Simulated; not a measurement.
**LaIr2Si2 (ThCr2Si2 type): zero-pressure volume and bulk modulus with PBEsol + D3(BJ)**

One table from this session's results is given with a row withheld; the runs are named, their logs left out.

Method: DFT PBEsol + D3(BJ), scalar-relativistic, plane waves, PAW.

1 further run of the same task is left out (set aside as unsound or not needed).

### The structure to begin with

Symmetry: I4/mmm, No. 139, tetragonal system. The conventional cell has a = 4.101 Å, b = 4.101 Å, c = 10.211 Å, α = 90.00°, β = 90.00°, γ = 90.00°. La (site symmetry 4/mmm) is surrounded by 8 Si at 3.17 Å and 8 Ir at 3.27 Å. Ir (site symmetry -4m2) has 4 Si at 2.41 Å as nearest neighbours. Si (site symmetry 4mm) is surrounded by 4 Ir at 2.41 Å and 1 Si at 2.56 Å and 4 La at 3.17 Å.

Coordinates:

```
La Ir Si
1.0
    -2.05072    2.05072    5.10541
     2.05072   -2.05072    5.10541
     2.05072    2.05072   -5.10541
La Ir Si
1 2 2
Direct
  0.00000 0.00000 0.00000
  0.75000 0.25000 0.50000
  0.25000 0.75000 0.50000
  0.37457 0.37457 0.00000
  0.62543 0.62543 0.00000
```

An earlier run on this cell at PBE gave 5.60 GPa at 17.176 Å³/atom (8×8×8 mesh), metallic. The cell is compressed at this level.

Set-up of the first run:

input.yaml reads:

```yaml
crystal:
  lattice:
    - [-2.0507222175, 2.0507222175, 5.1054145711]
    - [2.0507222175, -2.0507222175, 5.1054145711]
    - [2.0507222175, 2.0507222175, -5.1054145711]
  atoms:
    - { symbol: La, position: [0.0, 0.0, 0.0] }
    - { symbol: Ir, position: [0.75, 0.25, 0.5] }
    - { symbol: Ir, position: [0.25, 0.75, 0.5] }
    - { symbol: Si, position: [0.3745697775, 0.3745697775, 0.0] }
    - { symbol: Si, position: [0.6254302225, 0.6254302225, 0.0] }
basis:
  ecutwfc: 420
  ecutrho_ratio: 4
kpoints:
  mp_grid: { grid: [8, 8, 8] }
hamiltonian:
  xc: pbesol
  dispersion: d3bj
scf:
  occupations: { method: gaussian, width: 0.05 }
output:
  forces: true
  stress: true
  eigenvalues: true
relax:
  f_tol: 0.02
  max_steps: 40
  cell: { stress_tol: 0.2, fix: [volume] }
```

Launch:

```
> dft run input.yaml --threads 8 --pin off --max-ram 12288MiB --backend cpu --events-out ev --progress --plain --runs-dir out
```

Steps of the session up to this table: At the given cell; Stepping to 16.647 Å³/atom; Stepping to 16.703 Å³/atom; Volume × 0.98 of the new zero; Volume × 1.02 of the new zero; Volume × 0.96 of the new zero; Volume × 1.04 of the new zero.

One table of the session follows, with a row left open; its other results are not shown here.

It belongs to the step «Energy and pressure against volume». 

```
volume (Å³/atom)  energy (meV/atom)  pressure (GPa)
          16.035              16.27            8.09
          16.369                  ?               ?
          16.703               0.00           -0.03
          17.037               3.57           -3.35
          17.371              13.69           -6.27
```

Estimate the missing values for volume (Å³/atom) = 16.369.

Worked estimate for «energy (meV/atom)». A straight line through the neighbours (16.035, 16.27) and (16.703, 0.00) gives 16.27 + (0.00 − 16.27) × (16.369 − 16.035) / (16.703 − 16.035) = 8.13; a parabola fitted to 3 rows on both sides gives 4.23.

The run gave: energy (meV/atom): 3.91; pressure (GPa): 3.81. In «energy (meV/atom)» the line misses by +4.22 and the parabola by +0.32.

Run times: 8 of the runs behind this (inputs of 5 atoms) took 4.4 to 9.2 s of wall time each (median 7.4 s), on 8 threads of Arm Neoverse V1. Of these: PBE fixed-volume relaxation, 9.2 s. The hosts were shared with other jobs. The program was a development build.
